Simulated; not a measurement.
**Lattice dynamics at Γ of TiSi3O8 (tetragonal HfO2 sites, Pmm2)**

Perturbation theory with PBEsol in a PAW code on the PBEsol cell, ground state and force constants on a 6×4×4 mesh. No spin polarisation and no zero-point or thermal motion; the cell was built from a prototype and may be hypothetical.

The symmetry is Pmm2 (No. 25, orthorhombic); conventional cell a = 2.870 Å, b = 6.370 Å, c = 6.942 Å, 10.58 Å³ an atom. Ti is surrounded by 6 O at 1.79–2.22 Å and 2 Ti at 2.87 Å; Si is surrounded by 4 O at 1.63–1.81 Å; O is surrounded by 2 Si at 1.81 Å and 2 Ti at 2.22 Å; O is surrounded by 2 Ti at 1.79 Å; O is surrounded by 2 Si at 1.65 Å; O is surrounded by 1 Si at 1.64 Å and 1 Ti at 1.90 Å; Si is surrounded by 4 O at 1.64–1.66 Å; O is surrounded by 2 Si at 1.63 Å (further sites aren't listed).

```
CELL_PARAMETERS angstrom
2.86978 0.00000 0.00000
0.00000 6.37021 0.00000
0.00000 0.00000 6.94239
ATOMIC_POSITIONS crystal
Ti 0.00000 0.00000 0.92234
Si 0.50000 0.24895 0.55361
O 0.50000 0.00000 0.67897
O 0.50000 0.00000 0.07743
O 0.00000 0.21580 0.43966
O 0.00000 0.28485 0.83890
Si 0.00000 0.50000 0.96967
Si 0.50000 0.75105 0.55361
O 0.50000 0.50000 0.59814
O 0.50000 0.50000 0.08910
O 0.00000 0.78420 0.43966
O 0.00000 0.71515 0.83890
```

Optical modes without the longitudinal term (negative means imaginary):
```
ω (cm⁻¹)  degeneracy  IR intensity, summed over the level ((D/Å)²/amu)
    -128           1                                              0.32
      72           1                                              0.43
     133           1                                              2.84
     154           1                                              0.00
     159           1                                              0.67
     185           1                                              0.03
     222           1                                              0.20
     224           1                                              0.28
     236           1                                              0.02
     292           1                                              5.28
     299           1                                             21.88
     308           1                                              0.00
     367           1                                              4.37
     402           1                                             16.62
     423           1                                             11.23
     443           1                                              7.03
     474           1                                              3.68
     527           1                                              0.10
     552           1                                             42.25
     583           1                                              0.37
     597           1                                              0.05
     612           1                                             28.96
     647           1                                             18.82
     679           1                                              7.14
     689           1                                             10.07
     731           1                                              2.17
     810           1                                              0.68
     877           1                                             25.26
     883           1                                             20.45
     906           1                                              0.00
     912           1                                             34.35
     936           1                                              1.94
    1077           1                                             26.56
```

One optical level at Γ is imaginary (128i cm⁻¹, printed negative): the cell isn't a minimum and would distort. Of the real levels 29 are infrared active, the strongest at 552 cm⁻¹.

The clamped-ion dielectric constant comes out as 4.22, 3.74 and 2.98 along x, y and z. Born charges, averaged over directions: Ti +4.49, Si +3.56 to +3.63, O -2.29 to -1.69 e. The program notes that the ground state's band table doesn't vouch for all the bands that the response reads.

For comparison, on the r2SCAN cell the mean ε∞ is 3.46 with r2SCAN (ground state on 8×4×4; least gap 3.74 eV in its run on 8×4×4 and the special points).

Timing: 7 timed runs behind this took 15 s to 3.2 min of wall time each (median 53 s), on one NVIDIA H100 GPU, with 2 threads of AMD EPYC 7R13 (Zen 3). For example: PBE band structure (12 atoms), 15 s; r2SCAN single point (12 atoms), 18 s; r2SCAN relaxation (12 atoms), 41 s; PBEsol phonon run, 53 s; PBEsol relaxation (12 atoms), 60 s; PBE relaxation (12 atoms), 3.2 min. The times give a sense of scale, and aren't a controlled comparison. The hosts were shared with other jobs. The program was a development build.
